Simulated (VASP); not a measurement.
**CuCl (strained zincblende): a PBE single-point calculation in VASP**

INCAR

```
NBANDS = 16
GGA = PE
NELM = 120
SIGMA = 0.02
LCHARG = .FALSE.
LASPH = .TRUE.
ENCUT = 520
LREAL = .FALSE.
PREC = Accurate
LWAVE = .FALSE.
IBRION = -1
NSW = 0
ISMEAR = -1
EDIFF = 1E-7
ISIF = 2
```

KPOINTS

```
KPOINTS created by Atomic Simulation Environment
0
Gamma
8 8 8
0 0 0
```

KPOINTS_OPT

```
special points
6
Reciprocal
0.0000000000 0.0000000000 0.0000000000 1
-0.5000000000 -0.5000000000 0.0000000000 1
-0.3750000000 -0.3750000000 0.2500000000 1
-0.3750000000 0.0000000000 0.3750000000 1
0.0000000000 0.0000000000 0.5000000000 1
-0.5000000000 -0.2500000000 0.2500000000 1
```

POSCAR

```
Cu Cl
 1.0000000000000000
     0.0000000000000000    2.6787561796000001    2.6787561796000001
     2.7323313032000001    0.0000000000000000    2.6787561796000001
     2.7323313032000001    2.6787561796000001    0.0000000000000000
 Cu  Cl
   1   1
Cartesian
  0.0000000000000000  0.0000000000000000  0.0000000000000000
  1.3661656516000000  1.3393780897999998  1.3393780897999998
```

VASP ran with the recommended PBE PAW datasets (18 valence electrons in the cell).

Command

```
mpirun -np 1 vasp_std
```

OSZICAR

```
N       E                     dE             d eps       ncg     rms          rms(c)
DAV:   1     0.115959695564E+03    0.11596E+03   -0.85303E+03  1912   0.141E+03
DAV:   2     0.280272113620E+01   -0.11316E+03   -0.10285E+03  2048   0.266E+02
DAV:   3    -0.632725261502E+01   -0.91300E+01   -0.89813E+01  2512   0.783E+01
DAV:   4    -0.654444329626E+01   -0.21719E+00   -0.21702E+00  2160   0.117E+01
DAV:   5    -0.655245138208E+01   -0.80081E-02   -0.80071E-02  2840   0.248E+00    0.534E+00
DAV:   6    -0.641967139867E+01    0.13278E+00   -0.14025E+00  2184   0.321E+01    0.317E+00
DAV:   7    -0.634164882619E+01    0.78023E-01   -0.45159E-01  2016   0.177E+01    0.189E+00
DAV:   8    -0.633981807920E+01    0.18307E-02   -0.13323E-02  3048   0.119E+00    0.684E-01
DAV:   9    -0.633969761436E+01    0.12046E-03   -0.29642E-03  2512   0.142E+00    0.648E-02
DAV:  10    -0.633974503293E+01   -0.47419E-04   -0.43313E-04  3064   0.392E-01    0.346E-02
DAV:  11    -0.633979792991E+01   -0.52897E-04   -0.94624E-05  2480   0.119E-01    0.159E-02
DAV:  12    -0.633979619360E+01    0.17363E-05   -0.48465E-06  2976   0.303E-02    0.888E-03
DAV:  13    -0.633979634411E+01   -0.15051E-06   -0.19240E-06  2856   0.217E-02    0.330E-03
DAV:  14    -0.633979639864E+01   -0.54535E-07   -0.12110E-07  2072   0.661E-03
   1 F= -.63397964E+01 E0= -.63397964E+01  d E =-.349666E-08
       N       E                     dE             ncg
DAV:   1     0.230099690853E+04   -0.23365E+04      192
DAV:   2     0.161855693567E+04   -0.68244E+03      224
DAV:   3     0.156669869320E+04   -0.51858E+02      232
DAV:   4     0.156548537925E+04   -0.12133E+01      280
DAV:   5     0.156543868709E+04   -0.46692E-01      224
DAV:   6     0.156543754716E+04   -0.11399E-02      288
DAV:   7     0.156543749880E+04   -0.48367E-04      240
DAV:   8     0.156543749792E+04   -0.87603E-06      248
DAV:   9     0.156543749786E+04   -0.62259E-07      184
```

From OUTCAR

```
k-points           NKPTS =     59   k-points in BZ     NKDIM =     59   number of bands    NBANDS=     16

   NELECT =      18.0000    total number of electrons

   dimension x,y,z NGX =    28 NGY =   28 NGZ =   28
   dimension x,y,z NGXF=    56 NGYF=   56 NGZF=   56

  energy-cutoff  :      520.00
  volume of cell :       39.21
      direct lattice vectors                 reciprocal lattice vectors
     0.000000000  2.678756180  2.678756180    -0.182993914  0.186653792  0.186653792
     2.732331303  0.000000000  2.678756180     0.182993914 -0.186653792  0.186653792
     2.732331303  2.678756180  0.000000000     0.182993914  0.186653792 -0.186653792

 k-points in reciprocal lattice and weights: KPOINTS created by Atomic Simulation Env
   0.00000000  0.00000000  0.00000000       0.002
   0.12500000  0.00000000  0.00000000       0.016
   0.25000000  0.00000000  0.00000000       0.016
   0.37500000  0.00000000  0.00000000       0.016
   0.50000000  0.00000000  0.00000000       0.008
   0.12500000  0.12500000  0.00000000       0.008
   0.25000000  0.12500000  0.00000000       0.031
   0.37500000  0.12500000 -0.00000000       0.031
   ...

 E-fermi :   4.2884

 k-point     1 :       0.0000    0.0000    0.0000
  band No.  band energies     occupation
      1     -13.0970      2.00000
      2      -1.0104      2.00000
      3      -0.9773      2.00000
      4      -0.9773      2.00000
      5       2.4663      2.00000
      6       2.4923      2.00000
      7       3.9741      2.00000
      8       4.0009      2.00000
      9       4.0009      2.00000
     10       4.5570      0.00000
     11      10.7224      0.00000
     12      10.7569      0.00000
     13      10.7569      0.00000
     14      15.5903      0.00000
     15      15.8853      0.00000
     16      16.7755      0.00000

 k-point     2 :       0.1250    0.0000    0.0000
  band No.  band energies     occupation
      1     -13.0343      2.00000
      2      -1.2923      2.00000
      3      -0.9978      2.00000
      4      -0.9693      2.00000
      5       2.4590      2.00000
      6       2.4816      2.00000
      7       3.6174      2.00000
      8       3.9114      2.00000
      9       3.9258      2.00000
     10       5.2226      0.00000
     11      10.3948      0.00000
     12      10.9290      0.00000
     13      10.9681      0.00000
     14      15.0805      0.00000
     15      15.3121      0.00000
     16      17.2140      0.00000

 k-point     3 :       0.2500    0.0000    0.0000
  band No.  band energies     occupation
      1     -12.8768      2.00000
      2      -1.9285      2.00000
      3      -0.9989      2.00000
      4      -0.9525      2.00000
      5       2.4645      2.00000
      6       2.4774      2.00000
      7       3.1409      2.00000
      8       3.7279      2.00000
      9       3.7382      2.00000
     10       6.2247      0.00000
     11      10.0628      0.00000
     12      11.2064      0.00000
     13      11.3057      0.00000
     14      14.9210      0.00000
     15      15.0232      0.00000
     16      16.3581      0.00000

 k-point     4 :       0.3750    0.0000    0.0000
  band No.  band energies     occupation
      1     -12.7099      2.00000
      2      -2.4845      2.00000
      3      -1.0036      2.00000
      4      -0.9393      2.00000
      5       2.5144      2.00000
      6       2.5146      2.00000
      7       2.7564      2.00000
      8       3.5176      2.00000
      9       3.5277      2.00000
     10       6.7984      0.00000
     11      10.4347      0.00000
     12      11.1750      0.00000
     13      11.3284      0.00000
     14      15.8254      0.00000
     15      15.9144      0.00000
     16      16.0345      0.00000

 k-point     5 :       0.5000    0.0000    0.0000
  band No.  band energies     occupation
      1     -12.6377      2.00000
      2      -2.7001      2.00000
      3      -1.0067      2.00000
      4      -0.9349      2.00000
      5       2.5488      2.00000
      6       2.5541      2.00000
      7       2.6091      2.00000
      8       3.4144      2.00000
      9       3.4262      2.00000
     10       6.9113      0.00000
     11      10.8316      0.00000
     12      11.0957      0.00000
     13      11.2643      0.00000
     14      15.9830      0.00000
     15      17.0227      0.00000
     16      17.1403      0.00000

 k-point     6 :       0.1250    0.1250    0.0000
  band No.  band energies     occupation
      1     -13.0124      2.00000
      2      -1.3197      2.00000
      3      -1.0336      2.00000
      4      -1.0007      2.00000
      5       2.4290      2.00000
      6       2.5023      2.00000
      7       3.6930      2.00000
      8       3.7739      2.00000
      9       3.8186      2.00000
     10       5.4548      0.00000
     11      10.0651      0.00000
     12      11.1089      0.00000
     13      11.1791      0.00000
     14      14.2397      0.00000
     15      15.7985      0.00000
     16      18.0653      0.00000

 k-point     7 :       0.2500    0.1250    0.0000
  band No.  band energies     occupation
      1     -12.8856      2.00000
      2      -1.7870      2.00000
      3      -1.0476      2.00000
      4      -1.0114      2.00000
      5       2.3920      2.00000
      6       2.5262      2.00000
      7       3.2923      2.00000
      8       3.5944      2.00000
      9       3.6990      2.00000
     10       6.3430      0.00000
     11       9.6545      0.00000
     12      11.3262      0.00000
     13      11.5676      0.00000
     14      13.7281      0.00000
     15      15.7731      0.00000
     16      17.8363      0.00000

 k-point     8 :       0.3750    0.1250   -0.0000
  band No.  band energies     occupation
      1     -12.7209      2.00000
      2      -2.3010      2.00000
      3      -1.0839      2.00000
      4      -1.0199      2.00000
      5       2.4158      2.00000
      6       2.5588      2.00000
      7       2.8473      2.00000
      8       3.4025      2.00000
      9       3.5146      2.00000
     10       7.1325      0.00000
     11       9.8336      0.00000
     12      11.0844      0.00000
     13      11.6622      0.00000
     14      14.5800      0.00000
     15      16.4296      0.00000
     16      17.1978      0.00000

 k-point     9 :       0.5000    0.1250    0.0000
  band No.  band energies     occupation
      1     -12.6163      2.00000
      2      -2.5824      2.00000
      3      -1.1458      2.00000
      4      -1.0058      2.00000
      5       2.4635      2.00000
      6       2.5603      2.00000
      7       2.6328      2.00000
      8       3.3156      2.00000
      9       3.3434      2.00000
     10       7.3985      0.00000
     11      10.1364      0.00000
     12      11.2839      0.00000
     13      11.5323      0.00000
     14      15.6916      0.00000
     15      17.0947      0.00000
     16      17.3441      0.00000

 k-point    10 :      -0.3750    0.1250   -0.0000
  band No.  band energies     occupation
      1     -12.6415      2.00000
      2      -2.5087      2.00000
      3      -1.1752      2.00000
      4      -0.9799      2.00000
      5       2.4843      2.00000
      6       2.5121      2.00000
      7       2.6900      2.00000
      8       3.2486      2.00000
      9       3.4766      2.00000
     10       7.3817      0.00000
     11      10.2135      0.00000
     12      11.1015      0.00000
     13      11.4655      0.00000
     14      15.5967      0.00000
     15      16.6665      0.00000
     16      17.3304      0.00000

 k-point    11 :      -0.2500    0.1250   -0.0000
  band No.  band energies     occupation
      1     -12.7791      2.00000
      2      -2.1238      2.00000
      3      -1.1402      2.00000
      4      -0.9619      2.00000
      5       2.4191      2.00000
      6       2.5327      2.00000
      7       2.9738      2.00000
      8       3.3573      2.00000
      9       3.7030      2.00000
     10       6.9420      0.00000
     11      10.0506      0.00000
     12      10.8947      0.00000
     13      11.4600      0.00000
     14      14.3265      0.00000
     15      16.1012      0.00000
     16      17.4350      0.00000

 k-point    12 :      -0.1250    0.1250   -0.0000
  band No.  band energies     occupation
      1     -12.9406      2.00000
      2      -1.6264      2.00000
      3      -1.0517      2.00000
      4      -0.9667      2.00000
      5       2.4204      2.00000
      6       2.5046      2.00000
      7       3.3994      2.00000
      8       3.5937      2.00000
      9       3.8798      2.00000
     10       5.9715      0.00000
     11      10.0920      0.00000
     12      11.0915      0.00000
     13      11.1945      0.00000
     14      14.2745      0.00000
     15      15.3306      0.00000
     16      18.1859      0.00000

 ...

  Total        0.2062130      0.2615350      0.2615350      0.0000000      0.0000000      0.0000000
  in kB        8.4255241     10.6858879     10.6858879      0.0000000      0.0000000      0.0000000
  external PRESSURE =       9.9324333 kB  Pullay stress =       0.0000000 kB

 POSITION                                       TOTAL-FORCE (eV/Angst)
 -----------------------------------------------------------------------------------
      0.00000      0.00000      0.00000         0.000000      0.000000      0.000000
      1.36617      1.33938      1.33938         0.000000     -0.000000     -0.000000
 -----------------------------------------------------------------------------------
    total drift:                               -0.000002     -0.000001     -0.000001

  FREE ENERGIE OF THE ION-ELECTRON SYSTEM (eV)
  ---------------------------------------------------
  free  energy   TOTEN  =        -6.3397963986 eV

  energy  without entropy=       -6.3397963951  energy(sigma->0) =       -6.33979640
```

```
gap between bands v and c : 0.56 eV
least direct gap          : 0.56 eV
pressure                  : 1.0 GPa
```

Band v is the last that the valence electrons fill when counted band by band, and c is the next.

The run took about 24 s on one core of a shared host (Intel Xeon Platinum 8488C) and held 0.18 GiB at most.
